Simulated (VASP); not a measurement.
# Si, relaxation of the cell: which settings are enough?

Si, Fd-3m (no. 227), 2 atoms in the cell. SCAN; PAW potentials Si (PBE set). VASP 6.6.1. The cell is changed on purpose: volume scaled by 1.02.

Wanted: cell volume within 0.2 %; lattice lengths within 0.1 %; shortest distances from each atom, periodic images included within 0.005 Å.

What the run is for: cell.

Caution: several EDIFFG values stop at the same step here, so the series hardly tests them.

The series start from Plane-wave cutoff (eV): 370; k-point mesh: 6 × 6 × 6; Relaxation passes: 2; Ionic threshold (EDIFFG): -0.005; Electronic threshold (eV): 1e-6; Precision mode (PREC): Accurate; Relaxation algorithm: IBRION=2 POTIM=0.5. Each series keeps the choices made before it, and each single choice may use up half of a tolerance. Times cover all steps of a run.

## Plane-wave cutoff (eV)

| Plane-wave cutoff (eV) | Cell volume (Å³) | Lattice lengths, largest deviation against the largest value | Shortest distances from each atom, periodic images included, largest deviation (Å) | Time (s) |
|---|---|---|---|---|
| 240 | 39.92 | 0.069 % | 0.0016 | 79 |
| 280 | 39.95 | 0.042 % | 0.0010 | 104 |
| 320 | 39.97 | 0.025 % | 0.0006 | 108 |
| 370 | 39.99 | 0.01 % | 0.0002 | 124 |
| 430 | 40.01 | 0.0016 % | 0.0000 | 144 |
| 510 | 40.01 | 0.0026 % | 0.0001 | 162 |
| 640 (reference) | 40 | 0 % | 0.0000 | 200 |

Chosen: 320, the loosest value from which every tighter one stays within half of the tolerance.

## k-point mesh

| k-point mesh | Cell volume (Å³) | Lattice lengths, largest deviation against the largest value | Shortest distances from each atom, periodic images included, largest deviation (Å) | Time (s) |
|---|---|---|---|---|
| 3 × 3 × 3 | 40.75 | 0.67 % | 0.0157 | 58 |
| 4 × 4 × 4 | 40.2 | 0.21 % | 0.0050 | 73 |
| 5 × 5 × 5 | 40.03 | 0.075 % | 0.0018 | 93 |
| 6 × 6 × 6 | 39.97 | 0.025 % | 0.0006 | 108 |
| 7 × 7 × 7 | 39.95 | 0.0086 % | 0.0002 | 116 |
| 9 × 9 × 9 (reference) | 39.94 | 0 % | 0.0000 | 168 |

Chosen: 6 × 6 × 6.

## Relaxation passes

| Relaxation passes | Cell volume (Å³) | Lattice lengths, largest deviation against the largest value | Shortest distances from each atom, periodic images included, largest deviation (Å) | Time (s) |
|---|---|---|---|---|
| 1 | 39.97 | 0 % | 0.0000 | 82 |
| 2 | 39.97 | 0 % | 0.0000 | 108 |
| 3 (reference) | 39.97 | 0 % | 0.0000 | 130 |

Chosen: 1.

## Ionic threshold (EDIFFG)

| Ionic threshold (EDIFFG) | Cell volume (Å³) | Lattice lengths, largest deviation against the largest value | Shortest distances from each atom, periodic images included, largest deviation (Å) | Time (s) |
|---|---|---|---|---|
| -0.05 | 39.97 | 0.0083 % | 0.0002 | 80 |
| -0.02 | 39.97 | 0.0083 % | 0.0002 | 79 |
| -0.01 | 39.97 | 0.0083 % | 0.0002 | 80 |
| -0.005 | 39.97 | 0.0083 % | 0.0002 | 82 |
| -0.002 (reference) | 39.96 | 0 % | 0.0000 | 99 |

Chosen: -0.05.

The chosen run and the next tighter one took the same steps, so the threshold itself isn't tested here.

## Electronic threshold (eV)

| Electronic threshold (eV) | Cell volume (Å³) | Lattice lengths, largest deviation against the largest value | Shortest distances from each atom, periodic images included, largest deviation (Å) | Time (s) |
|---|---|---|---|---|
| 0.0001 | 40 | 0.017 % | 0.0004 | 53 |
| 1e-5 | 39.97 | 0.00026 % | 0.0000 | 64 |
| 1e-6 | 39.97 | 0 % | 0.0000 | 80 |
| 1e-7 (reference) | 39.97 | 0 % | 0.0000 | 90 |

Chosen: 0.0001.

## Precision mode (PREC)

| Precision mode (PREC) | Cell volume (Å³) | Lattice lengths, largest deviation against the largest value | Shortest distances from each atom, periodic images included, largest deviation (Å) | Time (s) |
|---|---|---|---|---|
| Normal | 39.96 | 0.029 % | 0.0007 | 35 |
| Accurate (reference) | 40 | 0 % | 0.0000 | 53 |

Chosen: Normal.

## Relaxation algorithm

| Relaxation algorithm | Cell volume (Å³) | Lattice lengths, largest deviation against the largest value | Shortest distances from each atom, periodic images included, largest deviation (Å) | Time (s) |
|---|---|---|---|---|
| IBRION=2 POTIM=0.5 | 39.96 | 0 % | 0.0000 | 35 |
| IBRION=2 POTIM=0.2 | 39.92 | 0.034 % | 0.0008 | 34 |
| IBRION=1 POTIM=0.5 | 39.95 | 0.0073 % | 0.0002 | 36 |
| IBRION=1 POTIM=0.2 | 39.92 | 0.031 % | 0.0007 | 35 |

Chosen: IBRION=2 POTIM=0.5; no other choice that stays within half of the tolerance saves 30 % of the time.

## All choices together

| Input | Cell volume (Å³) | Lattice lengths, largest deviation against the largest value | Shortest distances from each atom, periodic images included, largest deviation (Å) |
|---|---|---|---|
| the program's defaults (naive) | 40.14 | 0.14 % | 0.0034 |
| chosen settings | 39.96 | 0.0076 % | 0.0002 |
| reference settings throughout | 39.97 | 0 % | 0.0000 |

The tolerance is met.

Values of the reference run: Lattice lengths: 3.838, 3.838, 3.838 Å; Shortest distances from each atom, periodic images included: 2.35, 2.35, 2.35, 2.35, 2.35, 2.35, 2.35, 2.35 Å.

## The input

INCAR.step1:
```
SYSTEM = Si
METAGGA = SCAN
ISMEAR = 0
SIGMA = 0.03
LWAVE = .False.
LCHARG = .False.
NSW = 80
PREC = Normal
LASPH = .True.
LREAL = .False.
ALGO = Normal
EDIFF = 1E-4
NELM = 120
GGA_COMPAT = .False.
IBRION = 2
ISIF = 3
EDIFFG = -0.05
NELMIN = 4
ENCUT = 320
EFERMI = MIDGAP
LMIXTAU = .True.
POTIM = 0.5
```

INCAR.step2, as INCAR.step1 but for:
```
- NSW = 80
- IBRION = 2
- ISIF = 3
- EDIFFG = -0.05
- NELMIN = 4
- POTIM = 0.5
+ ISIF = 2
```

KPOINTS:
```
Automatic mesh
0
Gamma
  6 6 6
  0 0 0
```

POSCAR.step1:
```
Si
1.0
    0.0000000000      2.7398772164      2.7398772164
    2.7398772164      0.0000000000      2.7398772164
    2.7398772164      2.7398772164      0.0000000000
Si
2
Direct
    0.5000000000      0.5000000000      0.5000000000
    0.7500000000      0.7500000000      0.7500000000
```

Commands (each step's output is kept before the next begins):
```
cat potpaw_PBE.64/Si/POTCAR > POTCAR
cp INCAR.step1 INCAR
cp POSCAR.step1 POSCAR
mpirun -np 1 vasp_std > vasp.out
cp CONTCAR POSCAR
cp INCAR.step2 INCAR
mpirun -np 1 vasp_std > vasp.out
```

The chosen input took VASP 6.6.1 35 s on 1 core (AMD EPYC 9R14 (Zen 4)), a shared host.
